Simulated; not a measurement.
Input

```yaml
crystal:
  lattice:
    - [-4.2623003973, 4.2719670683, 1.7587921152]
    - [4.2719670683, -4.2623003973, 1.7587921152]
    - [2.2247610719, 2.2247610719, -1.7410875895]
  atoms:
    - { symbol: Na, position: [0.0002158276, 0.9997841724, 0.0] }
    - { symbol: Na, position: [0.7497841724, 0.2502158276, 0.5] }
hamiltonian:
  xc: lda
  pseudopotentials:
    kind: paw_fr
    paw:
      Na: "pseudopotentials/Na.paw"
basis:
  ecutwfc: 420
  fft_grid_basis: typed
kpoints:
  mp_grid: { grid: [11, 11, 10], shift: [0, 0, 0] }
magnetization:
  noncollinear: true
  spin_orbit: true
scf:
  occupations: { method: fermi_dirac, width: 0.1 }
```

Output

```
Warning: the record states the generating functional pbe (its physics header spells it `PBE`), which answers neither for hamiltonian.xc's functional nor for the lda family's — results may be inconsistent (PPs are generated against a specific XC)
Engine: dft, x86_64-unknown-linux-gnu
Pseudopotentials: kind: paw_fr
Pseudopotential: Na, paw_fr, valence charge 9, recommended cutoff 420 eV (normal) 
Functional definition: SPW92
  exchange = slater_x
  correlation = pw_c
non-collinear run that drives no moment, with spin-orbit: no starting moment large enough to seed its density (crystal.atoms[].spin), no starting occupations that ask for one, no magnetisation constraint and no magnetic field, so the semilocal B_xc is pinned to zero
Crystal: 2 atoms, lattice volume = 66.931 Å³
Basis set: ecut = 420 eV, 1295 PW (Γ)
Bands: 26, of which v1, the nominal top of the filled ones, is band 18 counted from 1 (17 counted from 0)
Symmetry: 4 space group operations + 4 with time reversal
Magnetic group: BNS 15.86 (UNI 93), of the structure as read, at distance tolerance 4.1e-5 Å
k-points: 336 of 1210
Projection manifold: j_resolved (fully-relativistic pseudo-atomic orbitals)
Non-local potential: Na, projectors of the file, l = 0: 3, l = 1: 4, l = 2: 2
PAW form: soft (Blöchl's): semilocal exchange-correlation on the pseudo side does not see the compensation charge
PAW frozen core: Na, regenerated for the run's functional, and the local potential with it (the file was generated under x = pbe(κ = 0.804, μ = 0.2195149727645171), c = pbe(β = 0.06672455060314922))
PAW one-centre angular grid: Na, 110 points (default); XC on 64 Gauss nodes
Initial density: superposition of atomic densities (chi_scale 0.1, normalization cell)
Initial wavefunctions: pseudopotential atomic-orbital guess
Functional: x = slater, c = lda
SCF iter   1: F=—  HF=-2933.283430 eV  |F-HF|=—  |Δ(HF+E_count)|=         —  Δρ=9.07e-3  dr2=4.77e-2  dr2_m=0.00e0 (ungated)  ethr=3.10e-3  |M|=0.00e0 ∫|m|=0.00e0 μB  |m|>n=0.0e0 m-floor=0.0e0 τ_xc=0.0e0  β_m=0.30  ⟨swp⟩=8.3  Hψ=24847  notcnv=0  defer=106
spin=Noncollinear: Kerker preconditioning applied to the charge; magnetization (m_x, m_y, m_z) channels mix plain (no charge-response kernel on spin).
SCF iter   2: F=—  HF=-2933.267709 eV  |F-HF|=—  |Δ(HF+E_count)|=   1.57e-2  Δρ=5.41e-3  dr2=2.36e-2  dr2_m=0.00e0 (ungated)  ethr=2.65e-4  |M|=0.00e0 ∫|m|=0.00e0 μB  |m|>n=0.0e0 m-floor=0.0e0 τ_xc=0.0e0  β_m=0.52  ⟨swp⟩=1.3  Hψ=6300  notcnv=0  defer=176
SCF iter   3: F=—  HF=-2933.257690 eV  |F-HF|=—  |Δ(HF+E_count)|=   1.00e-2  Δρ=1.84e-3  dr2=4.16e-3  dr2_m=0.00e0 (ungated)  ethr=1.31e-4  |M|=0.00e0 ∫|m|=0.00e0 μB  |m|>n=0.0e0 m-floor=0.0e0 τ_xc=0.0e0  β_m=0.76  ⟨swp⟩=2.0  Hψ=6200  notcnv=0  defer=184
SCF iter   4: F=—  HF=-2933.256465 eV  |F-HF|=—  |Δ(HF+E_count)|=   1.23e-3  Δρ=3.81e-4  dr2=5.92e-5  dr2_m=0.00e0 (ungated)  ethr=2.31e-5  |M|=0.00e0 ∫|m|=0.00e0 μB  |m|>n=0.0e0 m-floor=0.0e0 τ_xc=0.0e0  β_m=0.88  ⟨swp⟩=2.0  Hψ=6538  notcnv=0  defer=184
SCF iter   5: F=—  HF=-2933.256464 eV  |F-HF|=—  |Δ(HF+E_count)|=   6.76e-7  Δρ=8.40e-5  dr2=5.31e-6  dr2_m=0.00e0 (ungated)  ethr=3.29e-7  |M|=0.00e0 ∫|m|=0.00e0 μB  |m|>n=0.0e0 m-floor=0.0e0 τ_xc=0.0e0  β_m=0.94  ⟨swp⟩=2.0  Hψ=6977  notcnv=0  defer=184
SCF iter   6: F=—  HF=-2933.256467 eV  |F-HF|=—  |Δ(HF+E_count)|=   3.04e-6  Δρ=1.88e-5  dr2=3.08e-7  dr2_m=0.00e0 (ungated)  ethr=2.95e-8  |M|=0.00e0 ∫|m|=0.00e0 μB  |m|>n=0.0e0 m-floor=0.0e0 τ_xc=0.0e0  β_m=0.97  ⟨swp⟩=1.7  Hψ=4530  notcnv=0  defer=184
SCF iter   7: F=-2933.256467 eV  HF=-2933.256467 eV  |F-HF|=7.22e-9  |Δ(HF+E_count)|=   1.90e-7  Δρ=3.31e-6  dr2=8.34e-9  dr2_m=0.00e0 (ungated)  ethr=5.56e-10  |M|=0.00e0 ∫|m|=0.00e0 μB  |m|>n=0.0e0 m-floor=0.0e0 τ_xc=0.0e0  ⟨swp⟩=2.0  Hψ=8076  notcnv=0
SCF 1 converged in 7 iterations: F = -2933.256467 eV  dr2 = 8.34e-9
SCF converged after 7 iterations
Magnetization: |M| = 0.0000 μB,  M = (+0.0000, +0.0000, +0.0000) μB
Absolute magnetization: 0.0000 μB (∫|m|)
  site 0: m = (+0.0000, +0.0000, +0.0000) μB, |m| = 0.0000 μB  (R = 1.45 Å)
  site 1: m = (+0.0000, +0.0000, +0.0000) μB, |m| = 0.0000 μB  (R = 1.45 Å)
Free energy (F): -2933.256467 eV
Harris-Foulkes:  -2933.256467 eV  (|F-HF|=7.22e-9)
Internal energy: -2933.228728 eV  (E = F + TS)
E sigma→0 (E₀):  -2933.242598 eV
Entropy (-TS):   -0.027739 eV (-13.870 meV/atom)
Fermi energy:    2.021755 eV
--- Per-component energies (eV) ---
  E_band       = -475.159841
  E_kinetic    = 240.491223
  E_local      = -2827.193842  (includes V_loc(G=0)·N_el)
  E_nonlocal   = 233.315732
  E_hartree    = 1028.255609
  E_xc         = -74.918418
  E_vxc        = -97.481378  (∫ρ·V_xc dr)
  E_paw        = -489.357130  (= ΣΔE_a)
  E_vpaw       = -80.803210  (= ΣTr[D̂ρ^β])
  E_aug_tail   = -0.000027  (compensation charges beyond the density's cutoff)
  E_ewald      = -1044.103949
  E_core_change = 0.282074  (= ΣΔE_core)
  E_smearing   = -0.027739  (= −TS)
  E_closure    = -0.000000  (closes the sum)
  Σ components = -2933.256467   (vs F -2933.256467, Δ=0.00e0)
```

Command:

```sh
dft run input.yaml --threads 2 --pin off --max-ram 5120MiB --backend cpu --events-out ev --progress --plain --runs-dir out
```

On 2 threads of Intel(R) Xeon(R) Platinum 8488C (Sapphire Rapids) (shared host) this took about 12 s of wall time and 25 s of CPU time.
